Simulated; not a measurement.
Structure optimisation: tungsten, simple cubic

All numbers below come from an electronic-structure code, DFT, BLYP, plane waves (420 eV) with PAW, scalar-relativistic. The PAW files were generated under PBE, with cores re-solved for the functional.

k-point mesh 12×12×12, Fermi-Dirac smearing 0.1 eV, no spin polarisation. Cell and atoms relax.

Starting structure:

```xyz
1
Lattice="2.5771 0.0000 0.0000 0.0000 2.5771 0.0000 0.0000 0.0000 2.5771" Properties=species:S:1:pos:R:3 pbc="T T T"
W     0.0000    0.0000    0.0000
```

Question: What cell does the relaxation end in?

Answer: Pm-3m with a = 2.673 Å; 19.09 Å³ per atom against 17.12 at the start (11.5 %).

Question: How much energy does the relaxation gain?

Answer: 151.4 meV per atom.

Path of the relaxation (the plane waves are chosen anew near the end, which can shift the energy a little):

```
step  E − E(final) (meV/atom)  V (Å³/atom)  P (GPa)  max force (eV/Å)
   0                   151.35       17.115    27.03             0.000
   1                    13.42       19.742    -6.11             0.000
   2                     0.87       19.200    -1.09             0.000
   3                     0.48       19.085     0.06             0.000
   4                     0.48       19.091     0.00             0.000
   5                     0.00       19.091    -0.01             0.000
```

Cost: the BLYP relaxation behind this needed 3 s of wall time on 2 threads of Intel Xeon Platinum 8259CL (Skylake/Cascade Lake). The host was shared, so the time is rough. The program was a development build.
